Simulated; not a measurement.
## Run, CaZn2P2

The input, for the program (plane waves, PAW):

```yaml
crystal:
  lattice:
    - [2.04444578, 3.3891136, -0.00411624]
    - [-2.0276468, 3.37941432, -0.08986516]
    - [0.1451661, -0.09185846, 6.9613528]
  atoms:
    - { symbol: Zn, position: [0.344106, 0.309983, 0.627824] }
    - { symbol: Zn, position: [0.655398, 0.600815, 0.397971] }
    - { symbol: P, position: [0.336488, 0.335994, 0.297423] }
    - { symbol: P, position: [0.612487, 0.727534, 0.739533] }
    - { symbol: Ca, position: [0.860106, 0.168277, 0.018621] }
kpoints:
  mp_grid: { grid: [5, 5, 3], shift: [0.5, 0.5, 0.5] }
magnetization:
  spin_polarized: false
scf:
  occupations: { method: fermi_dirac }
  lower_state_search: "off"
  max_iter: 200
hamiltonian:
  pseudopotentials: { kind: paw }
  xc: r2scan
basis:
  ecutwfc: 500
  fft_grid_basis: typed
output:
  forces: true
  stress: true
  eigenvalues: true
  bader: true
  populations: true
  elf: true
  write_potential: true
  volumetric_format: npy
  dos:
    e_range: [-12, 8]
    de: 0.05
    projected: { site_lists: { Ca: [Ca], P: [P], Zn: [Zn] } }
checkpoint:
  read: saved_state
```

The run starts from an earlier solution of this cell. 

Parts of the output:

```
SCF iter   1: F=-9994.3412 eV  Δρ=9.98e-4  dr2=6.39e-4  dr2_τ=3.06e-4
SCF iter   2: F=-9994.3416 eV  Δρ=5.02e-4  dr2=8.75e-5  dr2_τ=3.29e-5
SCF iter   3: F=-9994.3416 eV  Δρ=1.26e-4  dr2=8.26e-6  dr2_τ=1.61e-6
SCF iter   4: F=-9994.3416 eV  Δρ=7.92e-5  dr2=3.86e-6  dr2_τ=4.67e-8
SCF iter   5: F=-9994.3416 eV  Δρ=2.67e-5  dr2=2.44e-7  dr2_τ=8.45e-8
SCF iter   6: F=-9994.3416 eV  Δρ=3.57e-6  dr2=1.64e-8  dr2_τ=1.21e-9
Free energy (F): -9994.3416 eV
Harris-Foulkes:  -9994.3416 eV  (|F-HF|=6.65e-9)
Internal energy: -9994.3415 eV  (E = F + TS)
E sigma→0 (E₀):  -9994.3415 eV
Entropy (-TS):   -0.0001 eV (-0.023 meV/atom)
Fermi energy:    8.9773 eV
--- Stress (GPa, compression-positive) ---
        1.3818      -1.2520      -0.0177
       -1.2520      11.2141       1.3212
       -0.0177       1.3212       7.6565
  P = ⅓ Tr σ = 6.7508 GPa (67.508 kbar)
```

Origin: a known structure type with other elements, at an estimated volume, so it need not be a known compound. Caveats: atoms or cell far from equilibrium.

The run behind this (5 atoms in its input) took 98 s of wall time on one thread (processor not recorded). The program was a development build.
